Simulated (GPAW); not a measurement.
ZrB:

```xyz
2
Lattice="3.3063 0.0000 0.0000 0.0000 3.3548 0.0000 0.0000 0.0000 2.9433" Properties=species:S:1:pos:R:3 pbc="T T T"
Zr    0.0000    1.6774    0.4210
B     1.6531    0.0000    2.2619
```

The cell was built by a generator and needn't be a form met in nature.

Base run:

| Item | Value |
| --- | --- |
| Program | GPAW 26.7.0 |
| Functional | RPBE |
| Potentials or basis | the program's PAW data sets (release 1.2.1) made for this functional |
| Cutoff | 800 eV |
| Basis | pw |
| k mesh | 7 × 7 × 8 |
| Occupations | fermi-dirac, width 0.05 eV |
| Spin | no spin polarisation |

Its results: pressure -14.2 GPa; largest force 0.216 eV/Å.

The run is repeated on the same cell with these changes: functional from RPBE to LDA. What comes out?

Pressure -22.6 GPa; largest force 0.103 eV/Å.

LDA binds more tightly than RPBE, so the same cell stands under less pressure.

Not every run made on this cell is shown here.

Wall time of the runs with 2 atoms in the input: LDA band structure, 75 s; RPBE band structure, 77 s. They ran on one thread of Arm Neoverse V1. Each time covers all that its run computed. The hosts were shared, so the times are rough.
